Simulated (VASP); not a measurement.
# Ni: convergence, surface energy

Ni, slab, 3 atoms in the cell. PBE; PAW potentials Ni (PBE set). VASP 6.6.1.

Wanted: surface energy, atoms not relaxed within 0.02 J/m²; face levels within 0.04 eV.

Crystal: Ni, Fm-3m; Face: (1 0 0); Starting cell: bulk cell relaxed first with the same functional.

Face levels: vacuum level at each face, counted from the Fermi level.

The series start from vacuum (Å): 12; k spacing (1/Å): 0.25; Smearing SIGMA (eV): 0.1; Cutoff ENCUT (eV): 350; PREC: Accurate; ALGO: Normal; atomic planes: 5. Each series keeps the choices made before it, and each single choice may use up half of a tolerance. Times cover all steps of a run.

## Vacuum (Å)

| Vacuum (Å) | Surface energy, atoms not relaxed (J/m²) | Face levels, largest deviation (eV) | Time (s) |
|---|---|---|---|
| 7 | 2.251 | 0.028 | 31 |
| 9 | 2.251 | 0.004 | 36 |
| 12 | 2.251 | 0.000 | 54 |
| 20 (reference) | 2.251 | 0.000 | 74 |

Chosen: 9, the loosest value from which every tighter one stays within half of the tolerance.

## k spacing (1/Å)

| k spacing (1/Å) | Surface energy, atoms not relaxed (J/m²) | Face levels, largest deviation (eV) | Time (s) |
|---|---|---|---|
| 0.45 | 2.246 | 0.031 | 20 |
| 0.35 | 2.223 | 0.042 | 24 |
| 0.25 | 2.251 | 0.007 | 36 |
| 0.12 (reference) | 2.247 | 0.000 | 92 |

Chosen: 0.25.

## Smearing SIGMA (eV)

| Smearing SIGMA (eV) | Surface energy, atoms not relaxed (J/m²) | Face levels, largest deviation (eV) | Time (s) |
|---|---|---|---|
| 0.3 | 2.252 | 0.015 | 32 |
| 0.2 | 2.248 | 0.019 | 32 |
| 0.1 | 2.251 | 0.010 | 36 |
| 0.05 (reference) | 2.252 | 0.000 | 31 |

Chosen: 0.3.

These runs use the 11 × 11 × 1 mesh, and narrower widths need denser meshes.

## Cutoff ENCUT (eV)

| Cutoff ENCUT (eV) | Surface energy, atoms not relaxed (J/m²) | Face levels, largest deviation (eV) | Time (s) |
|---|---|---|---|
| 270 | 2.244 | 0.002 | 27 |
| 310 | 2.252 | 0.003 | 28 |
| 350 | 2.252 | 0.002 | 32 |
| 490 (reference) | 2.249 | 0.000 | 64 |

Chosen: 270.

## PREC

| PREC | Surface energy, atoms not relaxed (J/m²) | Face levels, largest deviation (eV) | Time (s) |
|---|---|---|---|
| Accurate | 2.244 | 0.000 | 27 |
| Normal | 2.240 | 0.008 | 22 |

Chosen: Accurate; no other choice that stays within half of the tolerance saves 30 % of the time.

## ALGO

| ALGO | Surface energy, atoms not relaxed (J/m²) | Face levels, largest deviation (eV) | Time (s) |
|---|---|---|---|
| Normal | 2.244 | 0.000 | 27 |
| Fast | 2.244 | 0.000 | 31 |
| All | 2.244 | 0.000 | 54 |

Chosen: Normal.

## Atomic planes

| Atomic planes | Surface energy, atoms not relaxed (J/m²) | Face levels, largest deviation (eV) | Time (s) |
|---|---|---|---|
| 3 | 2.234 | 0.013 | 16 |
| 5 | 2.244 | 0.006 | 27 |
| 6 | 2.230 | 0.006 | 31 |
| 12 (reference) | 2.238 | 0.000 | 120 |

Chosen: 3.

## All choices together

| Input | Surface energy, atoms not relaxed (J/m²) | Face levels, largest deviation (eV) | Time (s) |
|---|---|---|---|
| program defaults, 7 A of vacuum, k spacing 0.5 1/A (naive) | 2.243 | 0.025 | 4.0 |
| chosen settings | 2.234 | 0.011 | 16 |
| reference settings throughout | 2.238 | 0.000 | 1910 |

The tolerance is met.

Values of the reference run: Face levels: 4.908, 4.908 eV.

## The input

INCAR.step1:
```
SYSTEM = Ni
ALGO     = Normal         ! electronic algorithm
EDIFF    = 1E-6           ! SCF threshold, eV
ENCUT    = 270            ! plane-wave cutoff, eV
GGA      = PE             ! functional
ISMEAR   = 1              ! smearing method
ISPIN    = 2              ! spin polarisation
KPAR     = 4            
LASPH    = .True.         ! aspherical terms in the spheres
LCHARG   = .False.        ! write CHGCAR
LMAXMIX  = 4              ! l up to which the mixer works
LORBIT   = 11             ! projections on sites
LREAL    = .False.        ! projectors in reciprocal space
LWAVE    = .False.        ! write WAVECAR
MAGMOM   = 1              ! initial moments
NELM     = 120            ! most SCF steps
PREC     = Accurate       ! precision mode
SIGMA    = 0.3            ! smearing width, eV
```

INCAR.step2, as INCAR.step1 but for:
```
- EDIFF = 1E-6
- MAGMOM = 1
+ AMIN = 0.01
+ DIPOL = 0.5 0.5 0.5
+ EDIFF = 1E-7
+ IDIPOL = 3
+ LDIPOL = .True.
+ LVACPOTAV = .True.
+ LVHAR = .True.
+ MAGMOM = 1 1 1
```

KPOINTS.step1:
```
Automatic mesh
0
Gamma
  11 11 30
  0 0 0
```

KPOINTS.step2:
```
Automatic mesh
0
Gamma
  11 11 1
  0 0 0
```

POSCAR.step1:
```
Ni
1.0
    2.4842611447      0.0000000000      0.0000000000
    0.0000000000      2.4842611447      0.0000000000
    1.2421305723      1.2421305723      1.7566379016
Ni
1
Direct
    0.0000000000      0.0000000000      0.0000000000
```

POSCAR.step2:
```
Ni
1.0
    2.4842611447      0.0000000000      0.0000000000
    0.0000000000      2.4842611447      0.0000000000
    0.0000000000      0.0000000000     12.5132758024
Ni
3
Direct
    0.2500000000      0.2500000000      0.3596180625
    0.7500000000      0.7500000000      0.5000000000
    0.2499999999      0.2499999999      0.6403819375
```

Commands (each step's output is kept before the next begins):
```
cat potpaw_PBE.64/Ni/POTCAR > POTCAR
cp INCAR.step1 INCAR
cp KPOINTS.step1 KPOINTS
cp POSCAR.step1 POSCAR
mpirun -np 4 vasp_std > vasp.out
rm WAVECAR CHG
cp INCAR.step2 INCAR
cp KPOINTS.step2 KPOINTS
cp POSCAR.step2 POSCAR
mpirun -np 4 vasp_std > vasp.out
```

The naive input happens to agree within the tolerance here, in 4.0 s.

Limits: The atoms keep their starting positions, so the number serves for convergence, not as the relaxed result.

The chosen input took VASP 6.6.1 16 s on 4 cores (Intel Xeon 6975P-C (Granite Rapids)), a shared host.

## An input that fails: LDIPOL without a direction

It runs to its end, but against the unchanged starting input it is off by 9.553 J/m² in the surface energy, atoms not relaxed, 0.409 eV in the face levels.

Changes against the starting input:
```
(step 2)
- IDIPOL = 3
```
